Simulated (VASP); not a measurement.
Li3Bi, 4 atoms in the cell. It takes space group I4/mmm (No. 139, tetragonal). The conventional cell has a = 4.739 Å, b = 4.739 Å, c = 6.333 Å, α = 90.00°, β = 90.00°, γ = 90.00°. Around Li (site symmetry -4m2) lie 6 Li at 2.85 to 3.17 Å and 4 Bi at 2.85 Å. Around Li (site symmetry 4/mmm) lie 8 Li at 2.85 Å and 2 Bi at 3.17 Å. Bi (site symmetry 4/mmm) is surrounded by 10 Li at 2.85 to 3.17 Å. The cell was built by a generator and needn't be a form met in nature. The cell isn't the ideal one: uniaxial_x strain -5.5%.

```yaml
Program: VASP 6.6.1
Task: single point
Functional: r2SCAN
Potentials_or_basis: VASP PAW PBE potentials, release 64 (Li_sv, Bi_d)
Cutoff: 520 eV
k_mesh: 6 × 6 × 6
Occupations: gaussian, width 0.01 eV
Spin: no spin polarisation
Dipole_correction: no
Further_INCAR_settings: ALGO = Normal; EDIFF = 1e-07; NBANDS = 20
```

Potentials or basis: VASP PAW PBE potentials, release 64 (Li_sv, Bi_d).

Launch:

```console
$ cat potpaw_PBE.64/Li_sv/POTCAR potpaw_PBE.64/Bi_d/POTCAR > POTCAR
$ cp INCAR.step1 INCAR
$ mpirun -np 1 vasp_std > vasp.out
$ cp INCAR.step2 INCAR
$ mpirun -np 1 vasp_std > vasp.out
```

Hardware: 1 thread of Intel(R) Xeon(R) Platinum 8488C (Sapphire Rapids), on a shared host.

Problem. Estimate the wall time of this run.

Solution. Run time: 2.5 min on 1 thread of Intel(R) Xeon(R) Platinum 8488C (Sapphire Rapids), on a shared host, peak memory 0.23 GiB. Counts: scf iterations 20, k points 30.
